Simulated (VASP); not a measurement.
# C: G0W0 on PBE, bands on a path

C, Fd-3m (no. 227), 2 atoms in the cell. PBE, GW bands on a path; PAW potentials C_GW (PBE set).

GW scheme: G0W0; Iterations: 1; Orbital cutoff (eV): 500; Response cutoff (eV): 160; Empty bands, in units of the plane waves under the response cutoff: 1; Frequency points: 96.

## Input

INCAR.step1:
```
ALGO = Normal
EDIFF = 1E-8
ENCUT = 500
GGA = PE
ISMEAR = 0
KPAR = 4
LASPH = T
LCHARG = F
LREAL = F
LWAVE = T
NELM = 150
PREC = Accurate
SIGMA = 0.05
```

INCAR.step2, as INCAR.step1 but for:
```
- ALGO = Normal
- NELM = 150
+ ALGO = Exact
+ ISTART = 1
+ LOPTICS = T
+ NBANDS = 56
+ NELM = 1
```

INCAR.step3:
```
ALGO = EVGW0
ENCUT = 500
ENCUTGW = 160
GGA = PE
ISMEAR = 0
ISTART = 1
KPAR = 4
LASPH = T
LCHARG = F
LREAL = F
LWAVE = F
NBANDS = 56
NBANDSGW = 12
NELMGW = 1
NOMEGA = 96
OMEGAMAX = 20
PREC = Accurate
PRECFOCK = Fast
SIGMA = 0.05
```

KPOINTS:
```
k-points
0
Gamma
  6 6 6
```

KPOINTS_OPT:
```
path GXWKGLUWLK,UX
12
line-mode
reciprocal
 0.0000000000  0.0000000000  0.0000000000  G
 0.5000000000  0.0000000000  0.5000000000  X

 0.5000000000  0.0000000000  0.5000000000  X
 0.5000000000  0.2500000000  0.7500000000  W

 0.5000000000  0.2500000000  0.7500000000  W
 0.3750000000  0.3750000000  0.7500000000  K

 0.3750000000  0.3750000000  0.7500000000  K
 0.0000000000  0.0000000000  0.0000000000  G

 0.0000000000  0.0000000000  0.0000000000  G
 0.5000000000  0.5000000000  0.5000000000  L

 0.5000000000  0.5000000000  0.5000000000  L
 0.6250000000  0.2500000000  0.6250000000  U

 0.6250000000  0.2500000000  0.6250000000  U
 0.5000000000  0.2500000000  0.7500000000  W

 0.5000000000  0.2500000000  0.7500000000  W
 0.5000000000  0.5000000000  0.5000000000  L

 0.5000000000  0.5000000000  0.5000000000  L
 0.3750000000  0.3750000000  0.7500000000  K

 0.6250000000  0.2500000000  0.6250000000  U
 0.5000000000  0.0000000000  0.5000000000  X
```

POSCAR:
```
C
1.0
    0.0000000000      1.7833700000      1.7833700000
    1.7833700000      0.0000000000      1.7833700000
    1.7833700000      1.7833700000      0.0000000000
C
2
Direct
    0.7500000000      0.7500000000      0.7500000000
    0.5000000000      0.5000000000      0.5000000000
```

Commands (each step's output is kept before the next begins):
```
cat potpaw_PBE.64/C_GW/POTCAR > POTCAR
cp INCAR.step1 INCAR
mpirun -np 4 vasp_std > vasp.out
rm KPOINTS_OPT
cp INCAR.step2 INCAR
mpirun -np 4 vasp_std > vasp.out
cp INCAR.step3 INCAR
mpirun -np 4 vasp_std > vasp.out
```

## Result

- Quasiparticle gap on the path (eV): 5.37
- Starting gap on the path (eV): 4.13
- Direct quasiparticle gap on the path (eV): 7.29
- Direct starting gap on the path (eV): 5.59
- Correction of the gap between the band edges on the mesh (eV): 1.28
- Shift of the valence top (eV): -0.57
- Shift of the conduction bottom (eV): 0.71

Band edges at the points of the path that lie on the mesh, from the valence top (eV):

| point | highest filled, start | highest filled, quasiparticle | lowest empty, start | lowest empty, quasiparticle |
|---|---|---|---|---|
| G | 0.00 | 0.00 | 5.59 | 7.29 |
| X | -6.30 | -6.75 | 4.76 | 5.94 |
| L | -2.80 | -3.02 | 8.46 | 10.23 |

The bands on the path are those of PBE moved by quasiparticle shifts. At path points that lie on the mesh the shifts are the computed ones, and between them they are interpolated.

VASP 6.6.1 took 9.1 s on 4 cores (Intel Xeon 6975P-C (Granite Rapids)), a shared host.
